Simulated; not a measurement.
An input:

```yaml
crystal:
  lattice:
    - [14.0, 0.0, 0.0]
    - [0.0, 14.4, 0.0]
    - [0.0, 0.0, 14.8]
  atoms:
    - { symbol: Bi, position: [0.5, 0.5, 0.5], spin: 5.0 }
  symmetry: { detect: false, time_reversal: true }
hamiltonian:
  xc: pbesol
  pseudopotentials:
    kind: paw
    paw:
      Bi: "pseudopotentials/Bi.paw"
basis:
  ecutwfc: 420
  fft_grid_basis: typed
kpoints:
  mp_grid: { grid: [1, 1, 1], shift: [0, 0, 0] }
magnetization:
  spin_polarized: true
scf:
  occupations: { method: fermi_dirac, width: 0.01 }
output:
  write_density: true
  write_potential: true
  elf: true
  volumetric_format: npy
```

and its output:

```
Warning: the record states the generating functional pbe (its physics header spells it `PBE`), which answers neither for hamiltonian.xc's functional nor for the pbesol family's — results may be inconsistent (PPs are generated against a specific XC)
Engine: dft, aarch64-unknown-linux-gnu
Pseudopotentials: kind: paw
Pseudopotential: Bi, paw, valence charge 15, recommended cutoff 420 eV (normal) 
Functional definition: PBEsol
  exchange = pbesol_x
  correlation = pbesol_c
Crystal: 1 atoms, lattice volume = 2983.680 Å³
Basis set: ecut = 420 eV, 58327 PW (Γ)
Bands: 14, of which v1, the nominal top of the filled ones, is band 8 counted from 1 (7 counted from 0)
Symmetry: 1 space group operations
k-points: 1
Non-local potential: Bi, projectors of the file, l = 0: 2, l = 1: 2, l = 2: 2, l = 3: 2
PAW form: soft (Blöchl's): semilocal exchange-correlation on the pseudo side does not see the compensation charge
PAW frozen core: Bi, regenerated for the run's functional, and the local potential with it (the file was generated under x = pbe(κ = 0.804, μ = 0.2195149727645171), c = pbe(β = 0.06672455060314922))
PAW one-centre angular grid: Bi, 590 points (default); XC on 64 Gauss nodes
Initial density: superposition of atomic densities (neutral atoms: chi_scale 0, normalization atom)
Starting moments: Σ|m| = 5 μB on 1 of 1 site
Initial wavefunctions: pseudopotential atomic-orbital guess
Functional: x = pbesol(κ = 0.804, μ = 0.12345679012345678), c = pbesol(β = 0.046)
iter 1 solved again at ethr=1.05e-4 eV; its pass at ethr=3.10e-3 eV (dr2=1.57e-2 eV) is discarded
SCF iter   1: F=—  HF=-12236.861544 eV  |F-HF|=—  |Δ(HF+E_count)|=         —  Δρ=1.77e-2 (↑1.76e-2 ↓1.77e-2)  dr2=1.95e-2  dr2_m=8.51e0  M=3.000 μB ∫|m|=3.000 μB  β_m=0.30  ethr=1.05e-4  ⟨swp⟩=1.5  Hψ=269  notcnv=0
eigensolver tolerance schedule calibrated: the retry pair's looser diagonalisation under-reported the residual by θ = 0.20 (0.13/decade); ethr = c·dr2/N_el runs at the constant in force after the calibration composes with the one it found (an armed cap, an earlier calibration), c = 5.6e-2
spin=Collinear: Resta preconditioning applied to the charge; magnetization (m = ρ↑ − ρ↓) channel mixes plain (no charge-response kernel on spin).
SCF iter   2: F=—  HF=-12237.968255 eV  |F-HF|=—  |Δ(HF+E_count)|=    1.11e0  Δρ=1.25e-2 (↑1.25e-2 ↓1.25e-2)  dr2=4.61e-3  dr2_m=4.29e0  M=3.000 μB ∫|m|=3.000 μB  β_m=0.30  ethr=7.33e-5  ⟨swp⟩=4.5  Hψ=74  notcnv=0
spin-set hold released at iteration 2 (site moments show no strong build): the magnetisation degrees of freedom join the quasi-Newton model from the next iteration; the mixer history was kept
SCF iter   3: F=—  HF=-12238.526661 eV  |F-HF|=—  |Δ(HF+E_count)|=   5.58e-1  Δρ=8.91e-3 (↑8.91e-3 ↓8.85e-3)  dr2=2.85e-4  dr2_m=2.16e0  M=3.000 μB ∫|m|=3.000 μB  β_m=0.06  ethr=1.73e-5  ⟨swp⟩=5.0  Hψ=93  notcnv=0
SCF iter   4: F=—  HF=-12238.727085 eV  |F-HF|=—  |Δ(HF+E_count)|=   2.00e-1  Δρ=7.17e-3 (↑7.17e-3 ↓7.11e-3)  dr2=2.63e-4  dr2_m=1.40e0  M=3.000 μB ∫|m|=3.000 μB  β_m=0.32  ethr=1.07e-6  ⟨swp⟩=5.5  Hψ=93  notcnv=0
SCF iter   5: F=—  HF=-12239.080961 eV  |F-HF|=—  |Δ(HF+E_count)|=   3.54e-1  Δρ=1.47e-3 (↑1.46e-3 ↓1.47e-3)  dr2=4.47e-4  dr2_m=5.84e-2  M=3.000 μB ∫|m|=3.000 μB  β_m=0.57  ethr=9.90e-7  ⟨swp⟩=7.5  Hψ=123  notcnv=0
...
SCF 1 converged in 11 iterations: F = -12239.097276 eV  dr2 = 4.19e-12
iteration 11: the least curvature of the free energy that was read at this close is 0.821 (0.981 in the run's own bands): not negative
WARN: The output density's exchange-correlation potential varies sharply where the density is thin. Do not read a vacuum level from v_tot or v_xc, or from such a field of the output density. On a cell that repeats whose density bears no net charge and no dipole along the vacuum's axis use v_es (v_loc + v_h of the components); under efield.dipole_correction with no amplitude use v_es + v_field, which holds any external_charges[].barrier, or the levels of the report's work_function block, which leave it out; under a non-zero efield.amplitude the vacuum is tilted and has no level; on a cell that repeats and bears such a dipole with no correction it is tilted too, and efield.dipole_correction with no amplitude gives each side of its ramp a level where efield: is served; in a cell that repeats whose density bears a net charge (total_charge, or a fill off its count) it is curved and has none; of a slab under crystal.periodic whose density bears no net charge use v_es, which has a level on each side, short of where the two are joined; of another it falls or rises all the way out and has none; of a slab beside external_charges read slab_vacuum_level instead, which it has where they leave it neutral. The grid or the basis barely resolves most such structure, and the values can differ between equally converged runs; as a rule a tighter scf.convergence.dr2_threshold does not remove it. Where the density itself ripples (under the LDA too) a higher basis.ecutwfc lessens it. The files hold the spikes' plane waves up to the density's cutoff. Files: v_tot_of_output_density and the like, and their columns of v_z.tsv (output.write_potential); v_xc_of_output_density and the like, and their columns of v_comp_z.tsv (output.write_potential_components). Measured: with its Gaussian average of σ = 0.25 Å subtracted twice, the exchange-correlation potential is over 0.1 eV at 10734 of the grid points where the equally averaged density (valence and model cores) is under 1e-3 e/Å³, and 2.69 eV at the most among them, at an averaged density of 1.3e-4 e/Å³. The input density's (outcome.potential() and, of a run that writes arrays, v_tot and v_xc) is over 0.1 eV, so measured, at 10742 points of its own thin density, 2.69 eV at the most. See output.write_potential in the manual, Limitations
SCF converged after 11 iterations
an eigenvalue changed by more than its tolerance at an iteration that met the thresholds in force, so the SCF went on 2 times, its first undamped step at iteration 10: the last check found none over its tolerance
Magnetization: 3.0000 μB (9.0000 up, 6.0000 down)
Absolute magnetization: 3.0238 μB (∫|ρ↑−ρ↓|, with the PAW one-centre terms)
Spin contamination: 0.0016 ħ² per cell (⟨S²⟩ above its minimum at these occupations)
Per-site moments (μB) at R_I (Å): [(2.999950726742297, 5.775)]
Free energy (F): -12239.097276 eV
Harris-Foulkes:  -12239.097276 eV  (|F-HF|=1.82e-12)
Internal energy: -12239.097276 eV  (E = F + TS)
E sigma→0 (E₀):  -12239.097276 eV
Fermi energy:    -4.089715 eV
--- Per-component energies (eV) ---
  E_band       = -309.479883
  E_kinetic    = 302.174155
  E_local      = -3507.547574  (includes V_loc(G=0)·N_el)
  E_nonlocal   = 561.220442
  E_hartree    = 1381.555834
  E_xc         = -148.059383
  E_vxc        = -141.135282  (∫ρ·V_xc dr)
  E_paw        = -10509.510236  (= ΣΔE_a)
  E_vpaw       = -287.302940  (= ΣTr[D̂ρ^β])
  E_aug_tail   = -0.000463  (compensation charges beyond the density's cutoff)
  E_ewald      = -319.019804
  E_core_change = 0.089752  (= ΣΔE_core)
  E_smearing   = -0.000000  (= −TS)
  E_closure    = -0.000000  (closes the sum)
  Σ components = -12239.097276   (vs F -12239.097276, Δ=0.00e0)
--- Band table (eV) ---
  k-point 0 ↑: bands = ["-26.7833", "-26.7833", "-26.7833", "-26.7833", "-26.7832", "-14.8275", "-5.0295", "-5.0295", "-5.0295", "-0.5707", "0.3982", "0.4870", "0.5179", "0.5526"]
  k-point 0 ↓: bands = ["-26.4760", "-26.4760", "-26.4760", "-26.4760", "-26.4760", "-13.2678", "-3.1501", "-3.1500", "-3.1498", "0.0726", "0.7314", "0.8283", "0.8485", "0.8713"]
```

Command:

```sh
dft run input.yaml --threads 4 --pin off --max-ram 8192MiB --backend cpu --events-out ev --progress --plain --runs-dir out
```

On 4 threads of Arm Neoverse V2 (shared host) this took about 11 s of wall time and 39 s of CPU time, with 1.6 GiB at the peak.
